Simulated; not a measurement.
input.yaml

```yaml
crystal:
  lattice:
    - [2.7597763904, 0.0, 0.0]
    - [-1.3798881952, 2.3900364628, 0.0]
    - [0.0, 0.0, 4.8864518815]
  atoms:
    - { symbol: Mo, position: [0.3333333333, 0.6666666667, 0.25] }
    - { symbol: Mo, position: [0.6666666667, 0.3333333333, 0.75] }
hamiltonian:
  xc: pbe
  pseudopotentials:
    kind: paw_fr
    paw:
      Mo: "pseudopotentials/Mo.paw"
basis:
  ecutwfc: 420
  fft_grid_basis: typed
kpoints:
  mp_grid: { grid: [13, 13, 7], shift: [0, 0, 0] }
magnetization:
  noncollinear: true
  spin_orbit: true
scf:
  occupations: { method: fermi_dirac, width: 0.1 }
```

Terminal output

```
Engine: dft, x86_64-unknown-linux-gnu
Pseudopotentials: kind: paw_fr
Pseudopotential: Mo, paw_fr, valence charge 14, recommended cutoff 420 eV (normal) 
Functional definition: PBE
  parameter kappa = 0.804
  parameter beta = 0.06672455060314922
  exchange = pbe_x(kappa = kappa, mu = beta*pi^2/3)
  correlation = pbe_c(beta = beta)
non-collinear run that drives no moment, with spin-orbit: no starting moment large enough to seed its density (crystal.atoms[].spin), no starting occupations that ask for one, no magnetisation constraint and no magnetic field, so the semilocal B_xc is pinned to zero
Crystal: 2 atoms, lattice volume = 32.231 Å³
Basis set: ecut = 420 eV, 647 PW (Γ)
Bands: 36, of which v1, the nominal top of the filled ones, is band 28 counted from 1 (27 counted from 0)
Symmetry: 24 space group operations + 24 with time reversal
Magnetic group: BNS 194.264 (UNI 1494), of the structure as read, at distance tolerance 3.2e-5 Å
k-points: 84 of 1183
Projection manifold: j_resolved (fully-relativistic pseudo-atomic orbitals)
Non-local potential: Mo, projectors of the file, l = 0: 3, l = 1: 4, l = 2: 4, l = 3: 2
PAW form: soft (Blöchl's): semilocal exchange-correlation on the pseudo side does not see the compensation charge
PAW one-centre angular grid: Mo, 590 points (default); XC on 64 Gauss nodes
Initial density: superposition of atomic densities (chi_scale 0.1, normalization cell)
Initial wavefunctions: pseudopotential atomic-orbital guess
Functional: x = pbe(κ = 0.804, μ = 0.2195149727645171), c = pbe(β = 0.06672455060314922)
SCF iter   1: F=—  HF=-9914.698771 eV  |F-HF|=—  |Δ(HF+E_count)|=         —  Δρ=9.90e-2  dr2=3.26e0  dr2_m=0.00e0 (ungated)  ethr=3.10e-3  |M|=0.00e0 ∫|m|=0.00e0 μB  |m|>n=0.0e0 m-floor=0.0e0 τ_xc=0.0e0  β_m=0.30  ⟨swp⟩=5.8  Hψ=7127  notcnv=0
spin=Noncollinear: Kerker preconditioning applied to the charge; magnetization (m_x, m_y, m_z) channels mix plain (no charge-response kernel on spin).
SCF iter   2: F=—  HF=-9914.107908 eV  |F-HF|=—  |Δ(HF+E_count)|=   5.91e-1  Δρ=7.12e-2  dr2=1.65e0  dr2_m=0.00e0 (ungated)  ethr=3.10e-3  |M|=0.00e0 ∫|m|=0.00e0 μB  |m|>n=0.0e0 m-floor=0.0e0 τ_xc=0.0e0  β_m=0.65  ⟨swp⟩=2.8  Hψ=2857  notcnv=0  defer=26
SCF iter   3: F=—  HF=-9913.551613 eV  |F-HF|=—  |Δ(HF+E_count)|=   5.56e-1  Δρ=8.51e-3  dr2=9.32e-3  dr2_m=0.00e0 (ungated)  ethr=3.10e-3  |M|=0.00e0 ∫|m|=0.00e0 μB  |m|>n=0.0e0 m-floor=0.0e0 τ_xc=0.0e0  β_m=0.82  ⟨swp⟩=2.0  Hψ=2846  notcnv=0  defer=26
SCF iter   4: F=—  HF=-9913.553880 eV  |F-HF|=—  |Δ(HF+E_count)|=   2.27e-3  Δρ=1.58e-3  dr2=7.07e-4  dr2_m=0.00e0 (ungated)  ethr=3.33e-5  |M|=0.00e0 ∫|m|=0.00e0 μB  |m|>n=0.0e0 m-floor=0.0e0 τ_xc=0.0e0  β_m=0.91  ⟨swp⟩=2.1  Hψ=2794  notcnv=0  defer=24
SCF iter   5: F=—  HF=-9913.553766 eV  |F-HF|=—  |Δ(HF+E_count)|=   1.14e-4  Δρ=2.16e-4  dr2=6.98e-6  dr2_m=0.00e0 (ungated)  ethr=2.53e-6  |M|=0.00e0 ∫|m|=0.00e0 μB  |m|>n=0.0e0 m-floor=0.0e0 τ_xc=0.0e0  β_m=0.96  ⟨swp⟩=2.6  Hψ=2478  notcnv=0  defer=24
SCF iter   6: F=—  HF=-9913.553770 eV  |F-HF|=—  |Δ(HF+E_count)|=   3.66e-6  Δρ=3.27e-5  dr2=2.28e-7  dr2_m=0.00e0 (ungated)  ethr=2.49e-8  |M|=0.00e0 ∫|m|=0.00e0 μB  |m|>n=0.0e0 m-floor=0.0e0 τ_xc=0.0e0  β_m=0.98  ⟨swp⟩=2.1  Hψ=1916  notcnv=0  defer=24
SCF iter   7: F=-9913.553770 eV  HF=-9913.553770 eV  |F-HF|=8.09e-9  |Δ(HF+E_count)|=   1.30e-8  Δρ=7.69e-6  dr2=1.61e-8  dr2_m=0.00e0 (ungated)  ethr=3.57e-10  |M|=0.00e0 ∫|m|=0.00e0 μB  |m|>n=0.0e0 m-floor=0.0e0 τ_xc=0.0e0  ⟨swp⟩=2.0  Hψ=3057  notcnv=0
SCF 1 converged in 7 iterations: F = -9913.553770 eV  dr2 = 1.61e-8
SCF converged after 7 iterations
Magnetization: |M| = 0.0000 μB,  M = (+0.0000, +0.0000, +0.0000) μB
Absolute magnetization: 0.0000 μB (∫|m|)
  site 0: m = (+0.0000, +0.0000, +0.0000) μB, |m| = 0.0000 μB  (R = 1.14 Å)
  site 1: m = (+0.0000, +0.0000, +0.0000) μB, |m| = 0.0000 μB  (R = 1.14 Å)
Free energy (F): -9913.553770 eV
Harris-Foulkes:  -9913.553770 eV  (|F-HF|=8.09e-9)
Internal energy: -9913.462294 eV  (E = F + TS)
E sigma→0 (E₀):  -9913.508032 eV
Entropy (-TS):   -0.091476 eV (-45.738 meV/atom)
Fermi energy:    20.081875 eV
--- Per-component energies (eV) ---
  E_band       = -126.545574
  E_kinetic    = 881.503692
  E_local      = -1622.834631  (includes V_loc(G=0)·N_el)
  E_nonlocal   = 285.694569
  E_hartree    = 537.202668
  E_xc         = -366.427117
  E_vxc        = -457.293938  (∫ρ·V_xc dr)
  E_paw        = -6404.608071  (= ΣΔE_a)
  E_vpaw       = -288.016152  (= ΣTr[D̂ρ^β])
  E_aug_tail   = 0.000086  (compensation charges beyond the density's cutoff)
  E_ewald      = -3223.993490
  E_smearing   = -0.091476  (= −TS)
  E_closure    = -0.000000  (closes the sum)
  Σ components = -9913.553770   (vs F -9913.553770, Δ=0.00e0)
```

Run time: the run behind this (2 atoms in its input) took 14 s of wall time on one thread (processor not recorded). The program was a development build.
